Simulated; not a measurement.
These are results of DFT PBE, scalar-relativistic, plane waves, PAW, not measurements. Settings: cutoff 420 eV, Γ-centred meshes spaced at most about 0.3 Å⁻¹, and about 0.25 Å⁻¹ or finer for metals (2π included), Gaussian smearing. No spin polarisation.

Each guess is relaxed in cell and atoms at zero pressure, on a coarse mesh first where it starts far from rest and then on a converged one. The steps can't lower the symmetry of the start, but it can rise. Energies are static (0 K, no zero-point motion).

Two unrelaxed guesses for InS₄:

A.

```
In S
1.0
    -3.37911    3.37911    3.37911
     3.37911   -3.37911    3.37911
     3.37911    3.37911   -3.37911
In S
1 4
Direct
  0.00000 0.00000 0.00000
  0.34400 0.34400 0.34400
  0.65600 0.00000 0.00000
  0.00000 0.00000 0.65600
  0.00000 0.65600 0.00000
```

B.

```
In S
1.0
     4.94683    0.00000    0.00000
     0.00000    4.94683    0.00000
     0.00000    0.00000    4.94683
In S
1 4
Direct
  0.50000 0.50000 0.50000
  0.50000 0.00000 0.00000
  0.00000 0.50000 0.00000
  0.00000 0.00000 0.50000
  0.00000 0.00000 0.00000
```

Question: Which guess leads to the lower structure, and by how much?

Answer: B ends lower, by 293 meV/atom. A: I-43m at 30.9 Å³/atom → I-43m at 23.1 Å³/atom; B: Pm-3m at 24.2 Å³/atom → Pm-3m at 20.0 Å³/atom. Counting S atoms around In (those within 1.25 times the shortest such distance or 1.15 times the sum of covalent radii; a plus sign parts nearer from farther groups; the shortest distance is added where it is long for a bond), the end of A has In 8 and the end of B has In 12+8 from 3.3 Å. The end of B holds S–S bonds in all directions (shortest 2.32 Å); in the end of A the shortest S–S distance is 3.07 Å. End of A. Conventional cell: a = 6.138 Å. Around In lie 4 S at 2.56 Å and 4 S at 2.75 Å; around S lie 1 In at 2.56 Å, 1 In at 2.75 Å and 6 S at 3.07 Å. End of B. Conventional cell: a = 4.639 Å. In has 12 S at 3.28 Å and 8 S at 4.02 Å; S on a site of symmetry 4/mmm is surrounded by 2 S at 2.32 Å, 4 In at 3.28 Å and 8 S at 3.28 Å; S on a site of symmetry m-3m has 6 S at 2.32 Å.

Ends held by symmetry can be saddle points. Neither end is the lowest form computed: that has space group I4/m (No. 87) and lies 240 meV/atom below the better end. Even the lowest of the cells shown lies +0.39 eV/atom against the elements. In Pm-3m, I-43m an odd number of electrons in the primitive cell allows no gap without spin; a larger cell or a magnetic state could open one. Some candidate types were left out of the draw beforehand, so a known form may be missing.
